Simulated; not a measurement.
## Levels of theory on LaHg₂ (AlB2-type start)

The compound was started in one structure type and brought to zero pressure at each level (plane-wave PAW code unnamed, Gaussian smearing of 0.05 eV, scalar-relativistic unless SOC, spin–orbit coupling, is named).

Whether the compound forms in this structure isn't claimed.

The cell at PBEsol (neighbours within 15 % of each site's shortest distance, so a longer bond may be listed from one end only): It takes space group P6/mmm (No. 191, hexagonal). Conventional cell: a = 5.003 Å, b = 5.003 Å, c = 3.475 Å, α = 90.00°, β = 90.00°, γ = 120.00°. La (site symmetry 6/mmm) is surrounded by 12 Hg at 3.37 Å and 2 La at 3.48 Å. Hg (site symmetry -6m2) has 3 Hg at 2.89 Å as nearest neighbours.

```csv
level,cutoff (eV),k-mesh,final group,a (Å),c (Å),V (Å³/atom),gap (eV),B0 (GPa),E_f (eV/atom)
PBEsol,420,8×8×8,P6/mmm,5.003,3.475,25.11,metal,59,-0.59
PBE,420,10×10×8,P6/mmm,5.095,3.592,26.92,metal,48,-0.50
```

Volumes against PBE: PBEsol −6.7 %. PBEsol < PBE is the usual order of volumes: a stronger gradient correction lowers the energy of inhomogeneous, expanded densities and so lengthens the bonds (here 2.3 % in length from PBEsol to PBE, a third of the change in volume). Of these two, the larger cell is the softer: stretching the PBEsol crystal to the PBE volume along its own (Murnaghan) curve would take its modulus to B0 (V0/V)^B0′ = 59 × (25.11/26.92)^4.1 = 44 GPa, against 48 GPa found, so volume alone would soften it more than is found. The formation energy spans 0.09 eV/atom over the functionals (PBEsol lowest, PBE highest); the spread holds the functional's effect on the elements as well as on the compound.

The heavy elements are treated without spin–orbit coupling. All functionals run on datasets generated with PBE. E_f is the formation energy from the elements run alike, at 0 K, without zero-point energy; it is good to about 0.01 eV/atom as a calculation.

All runs used the PAW datasets of the set soft_2.

Wall-clock times with 3 atoms in the input, where recorded: PBEsol fixed-volume relaxation (4 runs), 9.3 to 13 s each on 4 threads; PBEsol single point, 16 s on 4 threads; PBE fixed-volume relaxation (7 runs), 22 to 47 s each on 2 threads; PBE single point, 47 s on 2 threads. They ran on Arm Neoverse N1. Launch command of the longest: `dft run input.yaml --threads 2 --pin off --max-ram 2662MiB --backend cpu --events-out ev --progress --plain --runs-dir out`. This isn't a like-for-like benchmark. The hosts were shared, and the program was a development build.
